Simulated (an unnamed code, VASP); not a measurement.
## BeS: VASP beside the unnamed code

```
Be S
1.0
     0.03043    2.43431    2.43431
     2.43431    0.03043    2.43431
     2.46474    2.46474    0.00000
Be S
1 1
Cartesian
  0.0000 0.0000 0.0059
  1.2324 1.2324 1.2112
```

Change from the starting cell: shear_xy strain +2.5%.

Alike in both runs: task single point; functional HSE06; k mesh 6 × 6 × 6; no spin polarisation.

|  | VASP | unnamed code |
| --- | --- | --- |
| version | VASP 6.6.1 | unnamed code |
| potentials or method | VASP PAW PBE potentials, release 64 (Be, S) | plane waves, PAW |
| plane-wave cutoff (eV) | 520 | 420 |
| occupations | gaussian, width 0.01 eV | fixed |
| valence electrons in the cell | 8 | 8 |

```tsv
	VASP	unnamed code	unnamed code less VASP
gap on the k mesh at the Fermi level (eV)	3.96	3.97	+0.009
pressure (GPa)	-1.0	-0.9	+0.14
largest component of the traceless stress (GPa)	2.16	2.16	+0.003
```

The unnamed code warned: «stress_exchange_threshold_loose».

Caveats: the PAW data sets were made with another functional, which shifts forces and pressure a little (VASP). A k mesh can miss the band edges.

Cost of the runs:

- unnamed code: 23 s of wall time on 2 threads of an AMD EPYC 7B13 (Zen 3), started by `dft run input.yaml --threads 2 --pin off --max-ram 2211MiB --backend cpu --events-out ev --progress --plain --runs-dir out`.

Each run was timed once on a shared host, so it is rough. A run may also have computed things that aren't shown. The unnamed code was a development build.
